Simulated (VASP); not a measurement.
A run of VASP 6.6.1 is set up as follows.

Contents of INCAR:

```
SYSTEM = CO2
  PREC = Accurate
  ENCUT = 400
  EDIFF = 1E-6
  ISMEAR = 0
  SIGMA = 0.01
  LREAL = .False.
  LASPH = .True.
  NELM = 80
  ALGO = Normal
  ISIF = 2
  LWAVE = .False.
  LCHARG = .False.
  GGA = PS
  ISYM = 0
```

File KPOINTS:

```
regular mesh
0
Gamma
  1 1 1
  0 0 0
```

File POSCAR:

```
CO2                                     
1.0
   12.1554342666      0.0000000000      0.0000000000
    0.0000000000     12.6554342666      0.0000000000
    0.0000000000      0.0000000000     13.1554342666
  O               C             
     2     1
Selective dynamics
Direct
     0.4862752546000024    0.5649009669999998    0.4370815808999993   F   F   F
     0.5145190010528863    0.4394693769791599    0.5665609947385249   T   T   T
     0.5003978090328378    0.5021838403526742    0.5018258090849687   T   T   T
```

Potentials or basis: VASP PAW PBE potentials, release 64 (O, C).

Launch:

```bash
$ cat potpaw_PBE.64/O/POTCAR potpaw_PBE.64/C/POTCAR > POTCAR
$ mpirun -np 4 vasp_gam > vasp.out
```

Task: Estimate the largest force.

Result: 0.236 eV/Å.

Task: What does it give for the gap between the frontier levels?

Result: 8.12 eV.

Forces in eV/Å, atoms in the order of the input:
```
O    0.035 -0.158  0.171
O   -0.033  0.152 -0.164
C   -0.002  0.007 -0.007
```

Caveat: the standard files for N, O and F lose accuracy on very short bonds; the PAW data sets were made with another functional, which shifts forces and pressure a little. A hybrid or GW would open this gap; PBEsol tends to underestimate it.

The PBEsol single point behind this (3 atoms in its input) took 16 s on 4 MPI ranks of AMD EPYC 9R45 (Zen 5). The host was shared with other jobs.
